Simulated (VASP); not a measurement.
# SnS in VASP: one cell, several levels of theory, part 2 of 2

The system is SnS, a lower-symmetry cell derived from the rocksalt prototype, a generated structure that needn't be the ground state.

VASP 6.6.1, plane waves, PAW. The steps go on from the part before.

## 3. r2SCAN at this geometry

INCAR reads:

```
ENCUT = 520.000000
SIGMA = 0.020000
EDIFF = 1.00e-07
ALGO = Normal
METAGGA = R2SCAN
PREC = Accurate
IBRION = -1
ISIF = 2
ISMEAR = -1
NBANDS = 17
NELM = 120
NSW = 0
LASPH = .TRUE.
LCHARG = .TRUE.
LELF = .TRUE.
LWAVE = .FALSE.
LREAL = .FALSE.
```

KPOINTS reads:

```
KPOINTS created by Atomic Simulation Environment
0
Gamma
8 8 8
0 0 0
```

KPOINTS_OPT reads:

```
special points
9
Reciprocal
0.0000000000 0.0000000000 0.0000000000 1
0.5000000000 0.0000000000 0.5000000000 1
0.6250000000 0.2500000000 0.6250000000 1
0.3750000000 0.3750000000 0.7500000000 1
0.5000000000 0.5000000000 0.5000000000 1
0.5000000000 0.2500000000 0.7500000000 1
0.5000000000 0.4750000000 0.5250000000 1
0.4681800000 0.4991050000 -0.4687500000 1
-0.0623370000 -0.0102540000 0.4547530000 1
```

POSCAR reads:

```
Sn S
 1.0000000000000000
     0.0390051395000000    2.9135347076000002    2.9135347076000002
     2.9135347076000002    0.0390051395000000    2.9135347076000002
     2.9135347076000002    2.9135347076000002    0.0390051395000000
 Sn  S
   1   1
Cartesian
  0.0000000000000000  0.0000000000000000  0.0000000000000000
  2.9330372773499995  2.9330372773499995  2.9330372773500000
```

The run is started by

```console
$ mpirun -np 1 vasp_std
```

Standard output, without the iteration lines:

```text
POSCAR found type information on POSCAR SnS
 POSCAR found :  2 types and       2 ions
 -----------------------------------------------------------------------------
|                                                                             |
|                                                                             |
|     You enforced a specific xc type in the INCAR file but a different       |
|     I HOPE YOU KNOW WHAT YOU ARE DOING!                                     |
|                                                                             |
 -----------------------------------------------------------------------------

 LDA part: xc-table for (None), standard interpolation
 POSCAR, INCAR and KPOINTS ok, starting setup
 FFT: planning ... GRIDC
 FFT: planning ... GRID_SOFT
 FFT: planning ... GRID
 WAVECAR not read
 entering main loop
 Start KPOINTS_OPT (optional k-point list driver)
k-point batch [1-9\9]
```

OSZICAR:

```text
N       E                     dE             d eps       ncg     rms          rms(c)
DAV:   1     0.110506898999E+03    0.11051E+03   -0.10151E+04  2271   0.155E+03
DAV:   2    -0.236645877998E+02   -0.13417E+03   -0.12947E+03  2379   0.369E+02
DAV:   3    -0.369478331422E+02   -0.13283E+02   -0.13185E+02  2720   0.994E+01
DAV:   4    -0.373160984021E+02   -0.36827E+00   -0.36787E+00  2733   0.172E+01
DAV:   5    -0.373275060230E+02   -0.11408E-01   -0.11407E-01  3162   0.296E+00    0.624E+00
DAV:   6    -0.335183114389E+02    0.38092E+01   -0.11956E+00  2600   0.143E+01    0.470E+00
DAV:   7    -0.335248828193E+02   -0.65714E-02   -0.18911E-01  2718   0.275E+00    0.212E+00
DAV:   8    -0.335320143356E+02   -0.71315E-02   -0.14760E-02  2860   0.126E+00    0.501E-01
DAV:   9    -0.335330081125E+02   -0.99378E-03   -0.23289E-03  2647   0.392E-01    0.154E-01
DAV:  10    -0.335330836007E+02   -0.75488E-04   -0.27448E-04  3089   0.187E-01    0.525E-02
DAV:  11    -0.335331505838E+02   -0.66983E-04   -0.13344E-04  2769   0.891E-02    0.489E-02
DAV:  12    -0.335331435674E+02    0.70163E-05   -0.47983E-05  2912   0.971E-02    0.177E-02
DAV:  13    -0.335331437923E+02   -0.22490E-06   -0.13306E-06  2529   0.970E-03    0.528E-03
DAV:  14    -0.335331434015E+02    0.39086E-06   -0.32732E-07  2383   0.831E-03    0.159E-03
DAV:  15    -0.335331432911E+02    0.11033E-06   -0.77095E-08  1553   0.334E-03    0.335E-04
DAV:  16    -0.335331433116E+02   -0.20446E-07   -0.85402E-09  1250   0.933E-04
   1 F= -.33533143E+02 E0= -.33533143E+02  d E =-.163230E-06
       N       E                     dE             ncg
DAV:   1     0.224537992251E+04   -0.52348E+04      314
DAV:   2     0.104167469147E+04   -0.12037E+04      354
DAV:   3     0.935574218040E+03   -0.10610E+03      360
DAV:   4     0.932617612760E+03   -0.29566E+01      388
DAV:   5     0.932522829281E+03   -0.94783E-01      430
DAV:   6     0.932520368655E+03   -0.24606E-02      428
DAV:   7     0.932520301897E+03   -0.66759E-04      461
DAV:   8     0.932520301426E+03   -0.47095E-06      412
DAV:   9     0.932520301419E+03   -0.65534E-08      318
```

OUTCAR, selected sections:

```text
k-points           NKPTS =     65   k-points in BZ     NKDIM =     65   number of bands    NBANDS=     17

   NELECT =      20.0000    total number of electrons

   dimension x,y,z NGX =    32 NGY =   32 NGZ =   32
   dimension x,y,z NGXF=    64 NGYF=   64 NGZF=   64

  energy-cutoff  :      520.00
  volume of cell :       48.47
      direct lattice vectors                 reciprocal lattice vectors
     0.039005140  2.913534708  2.913534708    -0.175098090  0.172784920  0.172784920
     2.913534708  0.039005140  2.913534708     0.172784920 -0.175098090  0.172784920
     2.913534708  2.913534708  0.039005140     0.172784920  0.172784920 -0.175098090

 k-points in reciprocal lattice and weights: KPOINTS created by Atomic Simulation Env
   0.00000000  0.00000000  0.00000000       0.002
   0.12500000  0.00000000  0.00000000       0.012
   0.25000000  0.00000000  0.00000000       0.012
   0.37500000 -0.00000000 -0.00000000       0.012
   0.50000000  0.00000000  0.00000000       0.006
   0.12500000  0.12500000  0.00000000       0.012
   0.25000000  0.12500000  0.00000000       0.023
   0.37500000  0.12500000 -0.00000000       0.023
[... 57 more k-points ...]

 E-fermi :   7.1531

 k-point     1 :       0.0000    0.0000    0.0000
  band No.  band energies     occupation
      1     -15.7418      2.00000
      2     -15.7418      2.00000
      3     -15.7401      2.00000
      4     -15.7362      2.00000
      5     -15.7362      2.00000
      6      -8.1509      2.00000
      7       1.8511      2.00000
      8       3.6512      2.00000
      9       3.8188      2.00000
     10       3.8188      2.00000
     11      11.7540      0.00000
     12      11.7540      0.00000
     13      11.7841      0.00000
     14      12.7583      0.00000
     15      13.0320      0.00000
     16      13.0320      0.00000
     17      15.1797      0.00000

 k-point     2 :       0.1250    0.0000    0.0000
  band No.  band energies     occupation
      1     -15.7424      2.00000
      2     -15.7390      2.00000
      3     -15.7386      2.00000
      4     -15.7380      2.00000
      5     -15.7353      2.00000
      6      -8.0190      2.00000
      7       0.9885      2.00000
      8       3.6956      2.00000
      9       3.8349      2.00000
     10       4.5422      2.00000
     11      10.6363      0.00000
     12      10.8124      0.00000
     13      10.8188      0.00000
     14      13.1338      0.00000
     15      13.2170      0.00000
     16      13.4662      0.00000
     17      16.4109      0.00000

 k-point     3 :       0.2500    0.0000    0.0000
  band No.  band energies     occupation
      1     -15.7459      2.00000
      2     -15.7424      2.00000
      3     -15.7385      2.00000
      4     -15.7307      2.00000
      5     -15.7287      2.00000
      6      -7.6602      2.00000
      7      -0.3691      2.00000
      8       3.7773      2.00000
      9       3.8897      2.00000
     10       5.5595      2.00000
     11       9.1358      0.00000
     12       9.4560      0.00000
     13       9.4830      0.00000
     14      13.4510      0.00000
     15      14.2236      0.00000
     16      14.4976      0.00000
     17      18.8076      0.00000

 k-point     4 :       0.3750   -0.0000   -0.0000
  band No.  band energies     occupation
      1     -15.7504      2.00000
      2     -15.7467      2.00000
      3     -15.7377      2.00000
      4     -15.7228      2.00000
      5     -15.7215      2.00000
      6      -7.2166      2.00000
      7      -1.4992      2.00000
      8       3.8901      2.00000
      9       3.9723      2.00000
     10       6.3312      2.00000
     11       7.9855      0.00000
     12       8.4683      0.00000
     13       8.5307      0.00000
     14      14.4471      0.00000
     15      15.7377      0.00000
     16      16.0374      0.00000
     17      19.1035      0.00000

 k-point     5 :       0.5000    0.0000    0.0000
  band No.  band energies     occupation
      1     -15.7523      2.00000
      2     -15.7485      2.00000
      3     -15.7373      2.00000
      4     -15.7194      2.00000
      5     -15.7185      2.00000
      6      -6.9930      2.00000
      7      -1.9638      2.00000
      8       3.9498      2.00000
      9       4.0172      2.00000
     10       6.7922      2.00000
     11       7.3741      0.00003
     12       8.1018      0.00000
     13       8.1829      0.00000
     14      15.4972      0.00000
     15      16.9524      0.00000
     16      17.3712      0.00000
     17      17.8127      0.00000

 k-point     6 :       0.1250    0.1250    0.0000
  band No.  band energies     occupation
      1     -15.7439      2.00000
      2     -15.7403      2.00000
      3     -15.7383      2.00000
      4     -15.7361      2.00000
      5     -15.7341      2.00000
      6      -7.9761      2.00000
      7       0.9179      2.00000
      8       3.4663      2.00000
      9       3.5850      2.00000
     10       5.0173      2.00000
     11       9.4675      0.00000
     12      11.4201      0.00000
     13      11.4284      0.00000
     14      12.0515      0.00000
     15      14.1473      0.00000
     16      14.3044      0.00000
     17      15.3879      0.00000

 k-point     7 :       0.2500    0.1250    0.0000
  band No.  band energies     occupation
      1     -15.7475      2.00000
      2     -15.7419      2.00000
      3     -15.7385      2.00000
      4     -15.7322      2.00000
      5     -15.7280      2.00000
      6      -7.6922      2.00000
      7       0.0016      2.00000
      8       3.3171      2.00000
      9       3.5427      2.00000
     10       5.6166      2.00000
     11       8.4144      0.00000
     12      10.5209      0.00000
     13      10.7434      0.00000
     14      12.2823      0.00000
     15      14.9328      0.00000
     16      15.0998      0.00000
     17      16.9510      0.00000

[... the tables of k-points 8 to 65 left out ...]

  Total        0.1659265      0.1659265      0.1659265     -0.0857196     -0.0857196     -0.0857196
  in kB        5.4846034      5.4846034      5.4846034     -2.8334120     -2.8334120     -2.8334120
  external PRESSURE =       5.4846034 kB  Pullay stress =       0.0000000 kB

 POSITION                                       TOTAL-FORCE (eV/Angst)
 -----------------------------------------------------------------------------------
      0.00000      0.00000      0.00000        -0.000000      0.000000     -0.000000
      2.93304      2.93304      2.93304         0.000000     -0.000000      0.000000
 -----------------------------------------------------------------------------------
    total drift:                                0.000000     -0.000000     -0.000000

  FREE ENERGIE OF THE ION-ELECTRON SYSTEM (eV)
  ---------------------------------------------------
  free  energy   TOTEN  =       -33.5331433116 eV

  energy  without entropy=      -33.5331431484  energy(sigma->0) =      -33.53314323
```

Hardware: 1 MPI rank of Intel Xeon Platinum 8488C, shared host.

The levels at the points of KPOINTS_OPT are read from vasprun.xml.

Levels at the named points, in eV from the top of band v (v: the last filled band by count, c: the next):

```csv
point,v−1,v,c,c+1
Γ,-3.27,-3.27,4.66,4.66
X,-4.81,-4.67,2.81,5.33
U,-4.19,-3.12,2.94,3.50
K,-4.19,-3.12,2.94,3.50
L,-3.03,-0.12,0.41,1.21
W,-5.83,-1.62,1.47,4.26
```

r2SCAN: no gap; the band counted as the lowest empty one dips 0.10 eV below the top of the last filled one. Pressure: 0.55 GPa; the forces vanish within 0.01 eV/Å.

Axes a, b and c in the maps are those of this run's conventional cell (a, b, c = 4.065, 4.065, 10.160 Å).

Density in a lattice plane of the grid's cell (edges 4.07 and 10.16 Å, at 0.000 of the third edge), which holds Sn and S.

Ten even steps from '0' (-0.22 e/Å³) to '9' (12.49 e/Å³):
```
4200000002
0000000000
0000000000
0000000000
0000000000
0000000000
0000000000
0000000000
0100000001
0000000000
0100000001
0000000000
0000000000
0000000000
0000000000
0000000000
0000000000
0000000000
4200000002
9510000015
```
Columns run along the first of these edges and rows up along the second, over one cell in 10 and 20 even steps from the bottom left corner. Atoms in the plane (fractional): Sn at (0.00, 0.00), S at (0.00, 0.50).

ELF in the same plane.

Values, 12 rows by 6 columns:
```
0.42 0.37 0.26 0.42 0.26 0.37
0.09 0.11 0.52 0.72 0.52 0.11
0.02 0.06 0.25 0.38 0.25 0.06
0.16 0.11 0.26 0.34 0.26 0.11
0.84 0.76 0.26 0.23 0.26 0.76
0.24 0.83 0.52 0.05 0.52 0.83
0.84 0.76 0.26 0.23 0.26 0.76
0.16 0.11 0.26 0.34 0.26 0.11
0.02 0.06 0.25 0.38 0.25 0.06
0.09 0.11 0.52 0.72 0.52 0.11
0.42 0.37 0.26 0.42 0.26 0.37
0.84 0.32 0.26 0.05 0.26 0.32
```
Columns run along the first of these edges and rows up along the second, over one cell in 6 and 12 even steps from the bottom left corner. Atoms in the plane (fractional): Sn at (0.00, 0.00), S at (0.00, 0.50).

Both are smooth fields of the valence electrons: close to the nuclei they are not physical.

The highest ELF values outside the cores: 0.86 in the shell around S, 0.8 Å from S.

## 4. What came out

What follows sums up all 2 parts.

```
 level  gap (eV)  pressure (GPa)  unnamed: gap (eV)  unnamed: pressure (GPa)
   PBE     -0.15            1.62             -0.15                    1.67
r2SCAN     -0.10            0.55             -0.10                    0.57
```

A negative gap is an overlap of bands.

In words: No gap over 0.02 eV opens at any of these levels. Spin-orbit coupling is left out, though the cell holds Sn (Z = 50); in an element this heavy it can shift bands and gaps by tenths of an eV. At this one volume the pressure spans 0.5 GPa (r2SCAN) to 1.6 GPa (PBE): PBE wants the largest cell and r2SCAN the smallest. The two programs agree on the overlap of the bands within 0.01 eV, far less than the spread between functionals. Each program uses its own PAW datasets and cutoff.

Wall-clock times with 2 atoms in the input: PBE single point, 35 s; r2SCAN single point, 2 min. They ran on one MPI rank of Intel Xeon Platinum 8488C. This isn't a like-for-like benchmark. The machines were shared, so the times are rough.
